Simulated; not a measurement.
**WO3 at a changed volume — electric field gradients**

The cell is an entry of the Crystallography Open Database (COD), relaxed with PBE at fixed cell and then changed (volume scaled by 0.94, ions relaxed).

```
W O
1.0
     5.18054    0.00000    0.00000
     0.00000    5.18054    0.00000
     0.00000    0.00000    7.70209
W O
4 12
Cartesian
  2.5903 0.0000 2.1570
  0.0000 2.5903 1.6940
  0.0000 2.5903 5.5451
  2.5903 0.0000 6.0081
  0.9780 4.2025 1.9255
  3.5683 3.5683 1.9255
  4.2025 0.9780 1.9255
  1.6123 1.6123 1.9255
  1.6123 3.5683 5.7766
  4.2025 4.2025 5.7766
  3.5683 1.6123 5.7766
  0.9780 0.9780 5.7766
  2.5903 0.0000 0.0702
  0.0000 2.5903 3.7808
  0.0000 2.5903 7.6319
  2.5903 0.0000 3.9212
```

Atom numbers follow the list; atoms alike are taken as one site, whose name carries the number of the first.

Method: Kohn–Sham DFT, PBE, plane waves and PAW, scalar-relativistic, 420 eV cutoff, Γ-centred 5×5×3 k-points, Fermi–Dirac smearing 0.02 eV.

V_zz is the principal component of the electric field gradient with the largest magnitude, η = (V_xx − V_yy)/V_zz and C_Q = eQV_zz/h.

¹⁷O: I = 5/2, Q = -25.58 mb. Nuclear quadrupole moments: year-2017 set (Pyykkö).

| site | atoms (order as listed) | first shell | V_zz (10²¹ V/m²) | η | C_Q (MHz) |
| --- | --- | --- | --- | --- | --- |
| W | 1, 2, 3, 4 | 6 O at 1.76–2.09 Å | 7.31 | 0.00 | – |
| O5 | 5, 6, 7, 8, 9, 10, … | 2 W at 1.90 Å, angle 153° | 3.99 | 0.62 | -2.47 |
| O13 | 13, 14, 15, 16 | 2 W at 1.76–2.09 Å, angle 180° | 1.58 | 0.00 | -0.980 |

An axis of threefold or higher order runs through W and O13, so V_zz lies along it and η is zero.

W has no stable isotope with a ground-state quadrupole moment in the table, so no C_Q is given.

Without spin–orbit coupling the gradients at and beside W can be off by some per cent, at some sites by more. At this changed cell the PBE pressure is 8 GPa.

The relaxation (7 steps) took 33 s of wall time (1.8 min of CPU time) and 0.83 GiB at its peak, on 4 threads of Intel Xeon Platinum 8259CL CPU @ 2.50GHz (Skylake/Cascade Lake) (x86_64; 16 cores open to the job, memory cap 8.0 GiB, no GPU), a shared host with a load of 0.6 a core.
